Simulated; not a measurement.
All numbers below come from DFT PBE, scalar-relativistic, plane waves, PAW. All cells share a 420 eV cutoff and Γ-centred k meshes spaced about 0.3 Å⁻¹ or finer (0.25 for metals, 2π included). No spin polarisation.

A search over trial structures of ZrNb2B4 gave this relaxed cell.

```
CELL_PARAMETERS angstrom
-1.58881 1.69342 7.12325
1.58881 -1.69342 7.12325
1.58881 1.69342 -7.12325
ATOMIC_POSITIONS crystal
Zr 0.00000 0.50000 0.50000
Nb 0.81385 0.81385 0.00000
Nb 0.18615 0.18615 0.00000
B 0.56569 0.06569 0.50000
B 0.43431 0.93431 0.50000
B 0.63387 0.63387 0.00000
B 0.36613 0.36613 0.00000
```

Problem. Does it survive phonon and random-displacement tests?

Solution. As far as tested, yes. The phonons at Γ show no imaginary mode. (Phonon run: 14×14×14 k mesh, Gaussian smearing of 0.10 eV.) After random moves of the atoms it relaxes back. Other q points weren't tested. The optical modes at Γ run from 188 to 660 cm⁻¹. Zr has 12 B at 2.50–2.55 Å, 4 Nb at 3.09 Å and 2 Zr at 3.18 Å; Nb has 7 B at 2.41–2.56 Å, 4 Nb at 2.95 Å and 2 Zr at 3.09 Å; B on its first site is surrounded by 3 B at 1.86–1.87 Å, 2 Nb at 2.41 Å and 4 Zr at 2.50 Å; B on its second site has 2 B at 1.86 Å, 5 Nb at 2.44–2.56 Å and 2 Zr at 2.55 Å.

Phonons of metals hang on the k mesh and the smearing.

Wall-clock times, where recorded: PBE cell relaxation (7 atoms), 5.4 min on one thread; PBE phonon run, 14 min on 3 threads. They ran on Intel Xeon Platinum 8488C (Sapphire Rapids). This isn't a like-for-like benchmark. The hosts were shared, and the program was a development build.
